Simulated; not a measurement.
# Energy ranking of Lu2ScN3 structures

Level of theory: DFT PBE, scalar-relativistic, plane waves, PAW. All cells share a 420 eV cutoff and Γ-centred k meshes spaced at most about 0.3 Å⁻¹ (about 0.25 or finer for metals, 2π included). No spin polarisation.

Energies over the elements count from the elements' standard structures at the same level (N₂ as a molecule), with no fitted energy shifts.

These are static total energies at zero pressure. Only the structures computed here compete, so a lower one can exist.

Invented guesses were relaxed alike, and ends that match in structure were merged. ΔE counts from the first row. Coordination counts N atoms around Lu and Sc (those within 1.25 times the shortest such distance or 1.15 times the sum of covalent radii, 1.27 where that leaves under three; a plus sign parts nearer from farther groups; the shortest distance is added where it exceeds 1.18 times the sum of covalent radii). The ends were matched against large subsets of the Crystallography Open Database and the Materials Project, so a missing match doesn't prove that a structure is unreported.

| # | reached from | type and space group | atoms | Å³/atom | coordination | ΔE (meV/atom) | gap on mesh (eV) | in databases |
| --- | --- | --- | --- | --- | --- | --- | --- | --- |
| 1 | Li3CeBi2 type (P-3m1) | P-3m1 (No. 164) | 6 | 12.8 | Lu 6, Sc 6 | 0 | 0.00 | no match |
| 2 | Li2BiO3 type (Cmmm) | Cmmm (No. 65) | 6 | 14.2 | Lu 5, Sc 6 | 225 | 0.03 | no match |
| 3 | random cell | P-6m2 (No. 187) | 6 | 15.7 | Lu 3+3, Sc 2 | 910 | 0.00 | no match |
| 4 | random cell | P6/mmm (No. 191) | 6 | 14.3 | Lu 2+3, Sc 2+6 | 1636 | 0.00 | no match |
| 5 | random cell | P6/mmm (No. 191) | 6 | 25.3 | Lu 3, Sc 12 from 4.0 Å | 2481 | 0.00 | no match |

The lowest: Space group P-3m1 (No. 164), trigonal, a = 3.311 Å, c = 8.102 Å. Lu has 6 N at 2.36 Å and 3 Sc at 3.28 Å; Sc has 6 N at 2.30 Å and 6 Lu at 3.28 Å; N on a site of symmetry 3m has 3 Sc at 2.30 Å and 3 Lu at 2.36 Å; N on a site of symmetry -3m has 6 Lu at 2.36 Å. Its energy over the elements is −1.78 eV/atom. A negative formation energy is needed for stability but isn't enough: competing phases decide. An observed structure of this formula, if there is one, may be missing.

```
Lu Sc N
1.0
     3.31104    0.00000    0.00000
    -1.65552    2.86744    0.00000
     0.00000    0.00000    8.10213
Lu Sc N
2 1 3
Cartesian
  0.0000 1.9116 2.6652
  1.6555 0.9558 5.4370
  0.0000 0.0000 0.0000
  0.0000 1.9116 6.8145
  1.6555 0.9558 1.2876
  0.0000 0.0000 4.0511
```

The second: Space group Cmmm (No. 65), orthorhombic, a = 4.623 Å, b = 10.625 Å, c = 3.460 Å. Lu is surrounded by 5 N at 2.23–2.33 Å, 3 Lu at 3.11–3.19 Å and 4 Sc at 3.28 Å; Sc is surrounded by 6 N at 2.31 Å and 8 Lu at 3.28 Å; N on a site of symmetry m2m has 3 Lu at 2.23–2.31 Å and 2 Sc at 2.31 Å; around N on a site of symmetry mmm lie 2 Sc at 2.31 Å and 4 Lu at 2.33 Å. Counting N atoms around Lu and Sc, the first has Lu 6, Sc 6 and the second has Lu 5, Sc 6. Cells relaxed within their symmetry can be saddle points.

```
Lu Sc N
1.0
     2.31160   -5.31236    0.00000
     2.31160    5.31236    0.00000
     0.00000    0.00000    3.45989
Lu Sc N
2 1 3
Cartesian
  2.3116 -1.5566 1.7299
  2.3116 1.5566 1.7299
  0.0000 0.0000 0.0000
  2.3116 3.7876 1.7299
  2.3116 -3.7876 1.7299
  2.3116 0.0000 0.0000
```

Some candidate types were left out of the draw beforehand, so a known form may be missing.
